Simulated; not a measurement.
The calculation used DFT PBE, scalar-relativistic, plane waves, PAW. All cells share a 420 eV cutoff and Γ-centred k meshes spaced about 0.3 Å⁻¹ or finer (0.25 for metals, 2π included). No spin polarisation.

All energies are static (0 K, no zero-point motion).

Two forms of Sb2S5 were relaxed alike.

A.

```yaml
crystal:
  lattice:
    - [3.77887, -3.13075, 0.00000]
    - [3.77887, 3.13075, 0.00000]
    - [-1.82830, 0.00000, 8.46178]
  atoms:
    - { symbol: Sb, position: [0.12757, 0.24345, 0.29745] }
    - { symbol: Sb, position: [0.75655, 0.87243, 0.70255] }
    - { symbol: S, position: [0.97619, 0.20161, 0.91750] }
    - { symbol: S, position: [0.79839, 0.02381, 0.08250] }
    - { symbol: S, position: [0.51308, 0.86462, 0.34759] }
    - { symbol: S, position: [0.13538, 0.48692, 0.65241] }
    - { symbol: S, position: [0.80184, 0.19816, 0.50000] }
```

B.

```yaml
crystal:
  lattice:
    - [4.61785, -4.73319, 0.00000]
    - [4.61785, 4.73319, 0.00000]
    - [-1.58487, 0.00000, 3.75039]
  atoms:
    - { symbol: Sb, position: [0.23952, 0.23952, 0.58435] }
    - { symbol: Sb, position: [0.76048, 0.76048, 0.41565] }
    - { symbol: S, position: [0.00000, 0.00000, 0.00000] }
    - { symbol: S, position: [0.80317, 0.43060, 0.67177] }
    - { symbol: S, position: [0.56940, 0.19683, 0.32823] }
    - { symbol: S, position: [0.19683, 0.56940, 0.32823] }
    - { symbol: S, position: [0.43060, 0.80317, 0.67177] }
```

Question: Which is lower in energy, and by how much?

Answer: B is lower, by 24 meV/atom. A has space group C2 (No. 5), 28.6 Å³/atom and a gap of 0.76 eV on its mesh; B has space group C2/m (No. 12), 23.4 Å³/atom and no gap. A and B both hold S–S pairs. In A, Sb is surrounded by 3 S at 2.43–2.62 Å; around S on a site of symmetry 1 lie 1 S at 2.16 Å and 1 Sb at 2.50 Å; S on a second site of symmetry 1 has 1 Sb at 2.43 Å and 1 S at 2.45 Å; 1 more site not described. In B, around Sb lie 3 S at 2.54–2.65 Å; around S on a site of symmetry 2/m lie 2 Sb at 2.54 Å; S on a site of symmetry 1 has 1 S at 2.07 Å and 1 Sb at 2.65 Å. Both come from trial cells of a structure search, whose lowest cell (C2/m, 33.4 Å³/atom) lies 42 meV/atom below the lower of the two.

Weakly bound directions are ill-defined at this level, which has no dispersion term (C2/m), and this can change margins and order among such cells. These runs have no spin–orbit coupling, which can matter for Sb. Kohn–Sham gaps at this level usually fall short of measured ones. The missing spin–orbit coupling can work the other way here. The zero gap of C2/m may come from the functional, which often closes small gaps, or the cell may be a true semimetal. Cells relaxed within their symmetry can be saddle points. Some candidate types were left out of the draw beforehand, so a known form may be missing.

B is favoured over A, but neither is the ground state of this search, since a more open cell lies lower still. The S–S pairs show that the formula does not imply Sb(V). In B, one sulfide and two disulfide units per formula balance two Sb(III), in line with the familiar reluctance of antimony to give up its 5s pair to sulfur. B's lack of a gap therefore probably reflects band overlap in a dense packing rather than a miscount of electrons.

In A, the coordinates place the remaining three sulfurs in a nearly straight row with long contacts of 2.45 Å. This suggests electron-rich three-centre bonding, which would also allow Sb(III). Trading normal disulfide bonds for these weaker links is a plausible reason for A's higher energy. Dispersion would probably favour the denser B over A, yet also narrow the lead of the open lowest cell. The comparison doesn't show whether any of these cells resists decomposition into Sb2S3 and sulfur.

Cost: 3 of the runs behind this (PBE cell relaxation; inputs of 7 atoms) needed 70 s to 6.4 min of wall time each, on one thread of Intel Xeon Platinum 8259CL (Skylake/Cascade Lake). Launch command: `dft run input.yaml --threads 1 --pin off --max-ram 2560MiB --backend cpu --events-out ev --progress --plain --runs-dir out`. The hosts were shared with other jobs. The program was a development build.
